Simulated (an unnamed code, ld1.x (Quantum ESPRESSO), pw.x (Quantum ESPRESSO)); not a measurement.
## From atom to crystal: RRKJ potential for hafnium

| Property | Result |
| --- | --- |
| Element | Hf |
| Generator | ld1.x (Quantum ESPRESSO) 7.5 |
| Type | norm-conserving RRKJ (Kleinman–Bylander form) |
| Functional | PBE |
| Relativity | scalar-relativistic |
| Frozen core | [Xe] 4f14 |
| Valence charge | 4 |
| Reference configuration | 5d2.5 6s1.5 6p0 |
| Partial waves | 6p (bound, empty): rc 4.20 bohr; 5d (bound): rc 2.75 bohr; 6s (bound): rc 3.05 bohr |
| Local potential | the s channel |
| Core correction | Bessel-smoothed model core inside 1.35 bohr |

Atomic tests: cutoffs needed: 18 Ry and 21 Ry (the cutoffs (Ry, on a coarse ladder) from which the occupation-weighted sum of valence levels, in a spherical-Bessel basis at the reference potential, stays within 10 and 1 mRy of its value at 400 Ry); ghost test: no extra level below or beside the all-electron valence levels (p, d, s, f tested) (spherical-Bessel basis up to 400 Ry, 20 bohr box); largest excitation error: -81 meV (all-electron minus pseudo) for 5d2 6s0 6p2, out of 7 test configurations.

Crystal test: fcc Hf in pw.x 7.5, no spin, 13³ k-points, Fermi–Dirac smearing 0.01 Ry, cutoffs 50/200 Ry. The lattice is a test structure that the element need not adopt, and mesh and smearing are coarse.

pw.x input:

```
&control
  calculation='scf', prefix='x', pseudo_dir='./', outdir='./tmp', tstress=.true., disk_io='low'
/
&system
  ibrav=0, nat=1, ntyp=1, ecutwfc=50, ecutrho=200, nbnd=9,
  occupations='smearing', smearing='fd', degauss=0.01
/
&electrons
  conv_thr=1e-09, mixing_beta=0.4, electron_maxstep=70
/
ATOMIC_SPECIES
Hf 1.0 Hf.UPF
CELL_PARAMETERS angstrom
  0.00000000 2.24669474 2.24669474
  2.24669474 0.00000000 2.24669474
  2.24669474 2.24669474 0.00000000
ATOMIC_POSITIONS crystal
Hf 0.0000 0.0000 0.0000
K_POINTS automatic
13 13 13 0 0 0
```

```bash
pw.x < Hf.scf.in > Hf.scf.out
```

Problem. How does the run end?

Solution. It converges; the pressure is -1.22 GPa against -0.23 GPa from all-electron LAPW. The largest radius (4.20 bohr) exceeds half the bond length (3.00 bohr), so the spheres overlap, which is one possible source of error among others. The log shows:

```
     scf convergence threshold =      1.0E-09
     Exchange-correlation= PBE
     number of k points=    84  Fermi-Dirac smearing, width (Ry)=  0.0100
     iteration #  1     ecut=    50.00 Ry     beta= 0.40
     total energy              =     -39.91225776 Ry
     estimated scf accuracy    <       0.04112612 Ry
     iteration #  2     ecut=    50.00 Ry     beta= 0.40
     total energy              =     -39.90785981 Ry
     estimated scf accuracy    <       0.01006925 Ry
     iteration #  3     ecut=    50.00 Ry     beta= 0.40
     total energy              =     -39.90923565 Ry
     estimated scf accuracy    <       0.00007631 Ry
     iteration #  4     ecut=    50.00 Ry     beta= 0.40
     total energy              =     -39.90924371 Ry
     estimated scf accuracy    <       0.00004845 Ry
     iteration #  5     ecut=    50.00 Ry     beta= 0.40
     total energy              =     -39.90925110 Ry
     estimated scf accuracy    <       0.00000267 Ry
     iteration #  6     ecut=    50.00 Ry     beta= 0.40
     total energy              =     -39.90925137 Ry
     estimated scf accuracy    <       0.00000010 Ry
     iteration #  7     ecut=    50.00 Ry     beta= 0.40
     total energy              =     -39.90925137 Ry
     estimated scf accuracy    <       0.00000004 Ry
     iteration #  8     ecut=    50.00 Ry     beta= 0.40
     total energy              =     -39.90925136 Ry
     estimated scf accuracy    <       0.00000002 Ry
     iteration #  9     ecut=    50.00 Ry     beta= 0.40
     the Fermi energy is     8.6366 ev
!    total energy              =     -39.90925136 Ry
     estimated scf accuracy    <          2.9E-11 Ry
     smearing contrib. (-TS)   =      -0.00659595 Ry
     The total energy is F=E-TS. E is the sum of the following terms:
     one-electron contribution =       5.43655145 Ry
     hartree contribution      =       0.00874424 Ry
     xc contribution           =     -36.70875505 Ry
     ewald contribution        =      -8.63919605 Ry
     convergence has been achieved in   9 iterations
          total   stress  (Ry/bohr**3)                   (kbar)     P=      -12.24
```

Run time: one of the runs behind this took 4.4 s (wall time) on one thread of AMD EPYC 9R14. The machine was shared, so the time is rough.
